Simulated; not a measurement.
**5 guesses for Be4ZnTe and where they end**

All numbers below come from DFT PBE, scalar-relativistic, plane waves, PAW. Settings: cutoff 420 eV, Γ-centred meshes spaced at most about 0.3 Å⁻¹, and about 0.25 Å⁻¹ or finer for metals (2π included), Gaussian smearing. No spin polarisation in the final relaxations.

Each guess was relaxed in cell and atoms at zero pressure, within the symmetry of its start. Temperature and zero-point effects are left out. Coordination counts Be or Zn atoms around Te (for each partner element, those within 1.25 times its shortest distance or 1.15 times the sum of covalent radii, where it is the nearest in units of that sum or under 1.3; a plus sign parts groups by distance over the sum of covalent radii; the shortest distance is added where it exceeds 1.18 times the sum of covalent radii).

```
guess     made from  start group  V start (Å³/atom)  end group  V end (Å³/atom)  coordination at the end  gap on mesh (eV)  E over the lowest end (meV/atom)
    1  ErInCu4 type        F-43m               11.7      F-43m             12.8                    Te 16                 0                               195
    2    TaVB4 type       P6/mmm               10.8          ?                ?                        ?                 ?                                 ?
    3   TlBiF4 type       P4/mmm               12.4     P4/mmm             14.7                     Te 8                 0                               101
    4   RbAlF4 type       P4/mmm               10.6     P4/mmm             17.4        Te 8+8 from 3.0 Å                 0                               565
    5  LaAlNi4 type         Cmmm               13.2       Cmmm             14.4                    Te 12                 0                                 0
```

Guess 2 as it starts:

```cif
data_structure
_symmetry_space_group_name_H-M 'P6/mmm'
_symmetry_Int_Tables_number 191
_cell_length_a 3.3031
_cell_length_b 3.3031
_cell_length_c 6.8447
_cell_angle_alpha 90.000
_cell_angle_beta 90.000
_cell_angle_gamma 120.000
_cell_volume 64.67
loop_
_atom_site_label
_atom_site_type_symbol
_atom_site_symmetry_multiplicity
_atom_site_Wyckoff_symbol
_atom_site_fract_x
_atom_site_fract_y
_atom_site_fract_z
_atom_site_occupancy
Be1 Be 4 h 0.33333 0.66667 0.73669 1
Zn1 Zn 1 a 0.00000 0.00000 0.00000 1
Te1 Te 1 b 0.00000 0.00000 0.50000 1
```

Problem. Fill in the missing row: what does this guess relax into, and where does it rank?

Solution. It ends in space group P6/mmm (No. 191), with a = 3.793 Å, c = 6.292 Å, 13.1 Å³/atom and no gap. It lies 118 meV/atom over the lowest end, above guess 3 and below guess 1. Counting Be or Zn atoms around Te, this end has Te 14 from 3.0 Å and the lowest (guess 5) has Te 12.

```yaml
crystal:
  lattice:
    - [3.79336, 0.00000, 0.00000]
    - [-1.89668, 3.28515, 0.00000]
    - [0.00000, 0.00000, 6.29180]
  atoms:
    - { symbol: Be, position: [0.33333, 0.66667, 0.81589] }
    - { symbol: Be, position: [0.33333, 0.66667, 0.18411] }
    - { symbol: Be, position: [0.66667, 0.33333, 0.81589] }
    - { symbol: Be, position: [0.66667, 0.33333, 0.18411] }
    - { symbol: Zn, position: [0.00000, 0.00000, 0.00000] }
    - { symbol: Te, position: [0.00000, 0.00000, 0.50000] }
```

The zero of energy is the elements' standard structures at the same level; no fitted shifts are applied.

Problem. Is the lowest end bound against the elements?

Solution. No: its formation energy is +0.34 eV/atom. A positive value: parting into the elements would lower its energy.

These runs have no spin–orbit coupling, which can matter for Te. The reference form of Te is held partly by dispersion forces, which this level lacks. Cells relaxed within their symmetry can be saddle points. A lower structure may well exist outside this small set. Some structure types and database cells were kept out of the candidates from the start, so a known form may be missing.

Cost: 5 of the runs behind this (PBE cell relaxation; inputs of 6 atoms) took 43 s to 2.2 min of wall time each (median 57 s), on one thread of Arm Neoverse V1. Launch command: `dft run input.yaml --threads 1 --pin off --max-ram 2560MiB --backend cpu --events-out ev --progress --plain --runs-dir out`. The hosts were shared, so the times are rough. The program was a development build.
